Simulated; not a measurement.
Method: DFT PBE, scalar-relativistic, plane waves, PAW. Cutoff 420 eV, Γ-centred meshes of about 0.25 Å⁻¹ or finer for metals and 0.3 Å⁻¹ for insulators (2π included), Gaussian smearing. No spin polarisation.

Relaxed forms of Sn3Te2O:

Cell 1.

```
CELL_PARAMETERS angstrom
17.60590 0.00000 0.00000
0.00000 3.12818 3.15616
0.00000 -3.12818 3.15616
ATOMIC_POSITIONS crystal
Sn 0.10091 0.86685 0.36685
Sn 0.89909 0.36685 0.86685
Sn 0.26371 0.36530 0.86530
Sn 0.55309 0.74483 0.24483
Sn 0.44691 0.24483 0.74483
Sn 0.73628 0.86530 0.36530
Te 0.08879 0.35521 0.85521
Te 0.91121 0.85521 0.35521
Te 0.27864 0.85654 0.35654
Te 0.72136 0.35654 0.85654
O 0.50000 0.81279 0.81279
O 0.50000 0.31279 0.31279
```

Cell 2.

```
CELL_PARAMETERS angstrom
4.26114 0.00000 0.00000
0.00000 4.50141 0.00000
0.00000 0.00000 8.80906
ATOMIC_POSITIONS crystal
Sn 0.00000 0.50000 0.10520
Sn 0.00000 0.50000 0.75301
Sn 0.50000 0.50000 0.43105
Te 0.50000 0.00000 0.03643
Te 0.00000 0.00000 0.50417
O 0.50000 0.50000 0.67015
```

Cell 3.

```
CELL_PARAMETERS angstrom
4.41648 0.00000 0.00000
0.00000 4.41648 0.00000
0.00000 0.00000 19.90084
ATOMIC_POSITIONS crystal
Sn 0.50000 0.00000 0.40680
Sn 0.00000 0.50000 0.59320
Sn 0.00000 0.50000 0.26906
Sn 0.00000 0.50000 0.95379
Sn 0.50000 0.00000 0.04621
Sn 0.50000 0.00000 0.73094
Te 0.00000 0.50000 0.41923
Te 0.50000 0.00000 0.58077
Te 0.50000 0.00000 0.25455
Te 0.00000 0.50000 0.74545
O 0.50000 0.50000 0.00000
O 0.00000 0.00000 0.00000
```

**Question.** How do gap and energy differ between these forms?

**Answer.** Gaps on the mesh: 0.75 eV for cell 3, 0.53 eV for cell 1, none for cell 2. Lowest in energy is cell 1; cell 3 lies 39 meV/atom higher and cell 2 lies 110 meV/atom higher. The widest gap doesn't belong to the lowest form. Counting O or Te atoms around Sn (for each partner element, those within 1.25 times its shortest distance or 1.15 times the sum of covalent radii, where it is the nearest in units of that sum or under 1.3; a slash parts the counts of unlike sites): cell 1 (Aem2, 29.0 Å³/atom) has Sn 2/5/6; cell 2 (Pmm2, 28.2 Å³/atom) has Sn 4/5; cell 3 (P4/nmm, 32.3 Å³/atom) has Sn 4/5/6.

Gaps are read on each cell's k mesh and can be smaller between its points; Kohn–Sham gaps at this level usually fall short of measured ones, and a small gap can close altogether. Weakly bound directions are ill-defined at this level, which has no dispersion term (Pmm2, P4/nmm), and this can change margins and order among such cells. Spin–orbit coupling, which can matter for Te, is left out. The zero gap of Pmm2 may come from the functional, which often closes small gaps. With atoms moved at random, cell 3 (by 39 meV/atom) fell into a lower structure and cell 1 came back. Cell 2 had no clear such test and can be a saddle point. Some types were kept out of the candidates beforehand, so the set may lack a known form.

Wall time of the runs, where recorded: PBE cell relaxation (3 runs, 6 to 12 atoms), 2.6 to 5.8 min each on one thread; PBE phonon run, 26 min on 3 threads. They ran on Intel Xeon 6975P-C (Granite Rapids). Launch command of the longest: `dft run input.yaml --threads 3 --pin off --max-ram 7680MiB --backend cpu --events-out ev --progress --plain --runs-dir out`. The times give a sense of scale, and aren't a controlled comparison. The hosts were shared, so the times are rough. The program was a development build.
